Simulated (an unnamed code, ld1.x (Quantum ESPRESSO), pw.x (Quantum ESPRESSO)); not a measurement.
## aluminium: does the ultrasoft potential hold in the solid?

| Item | Value |
| --- | --- |
| Element | aluminium |
| Generator | ld1.x (Quantum ESPRESSO) 7.5 |
| Type | ultrasoft |
| Functional | PBE |
| Relativity | scalar-relativistic |
| Frozen core | [Ne] |
| Valence charge | 3 |
| Reference configuration | 3s2 3p0.5 (charge +0.5) |
| Partial waves | 3s (bound): rcut 1.75, rcutus 2.25 bohr; 3s channel at -0.2 Ry: rcut 1.75, rcutus 2.25 bohr; 3p (bound): rcut 1.95, rcutus 2.30 bohr; 3p channel at 1.2 Ry: rcut 1.95, rcutus 2.30 bohr |
| Local potential | all-electron potential smoothed inside 2.10 bohr (lloc = -2) |
| Core correction | Bessel-smoothed model core inside 2.05 bohr |
| Augmentation charge | built from norm-conserving waves at rcut, not smoothed further |

Atomic tests: cutoffs needed: 6 Ry and 8 Ry (the cutoffs (Ry, on a coarse ladder) from which the occupation-weighted sum of valence levels, in a spherical-Bessel basis at the reference potential, stays within 10 and 1 mRy of its value at 400 Ry); ghost test: no extra level below or beside the all-electron valence levels (s, p, d, f tested) (spherical-Bessel basis up to 400 Ry, 20 bohr box); largest excitation error: +16 meV (all-electron minus pseudo) for 3s1 3p0, out of 7 test configurations.

Crystal test: diamond Al in pw.x 7.5, no spin, 8³ k-points, Fermi–Dirac smearing 0.01 Ry, cutoffs 40/600 Ry. The reference is all-electron LAPW (unnamed code) with the same functional, mesh and smearing; V0 and B0 come from Birch–Murnaghan fits to the pressures at five volumes. Errors are pseudo minus all-electron; Δ is the rms difference of the E(V) curves that follow from these fits, minima aligned, over ±6 % about the mean V0. Mesh and smearing are coarse, so the numbers serve the comparison and aren't converged zero-temperature values; the lattice is a test structure that the element need not adopt.

All-electron: a0 = 6.051 Å (V0 = 27.69 Å³/atom), B0 = 36.9 GPa.

Task: How far does the potential miss the all-electron equation of state?

Result: mean pressure error (GPa): +0.83; a0 (Å): 6.096; a0 error (%): +0.74; B0 error (%): -3.0; Δ (meV/atom): 4.9. This is a poor potential for the solid.

```
V (Å³/atom)  P all-electron (GPa)  P pseudo (GPa)
     26.322                  2.08            3.03
     27.014                  0.96            1.85
     27.707                 -0.02            0.81
     28.400                 -0.88           -0.11
     29.092                 -1.64           -0.92
```

Task: At the middle volume, how do free energy and pressure move when the wave cutoff is lowered (ecutrho held at 600 Ry)?

Result:

```csv
cutoff (Ry),shift of F (meV/atom),shift of P (GPa)
18,+0.7,+0.00
24,+0.4,-0.01
32,+0.0,+0.00
```

The run at the middle volume (29 k-points, 7 iterations) took about 9.3 s on one core of a shared host (Neoverse-V1, 32 threads, 247 GiB, load 14).
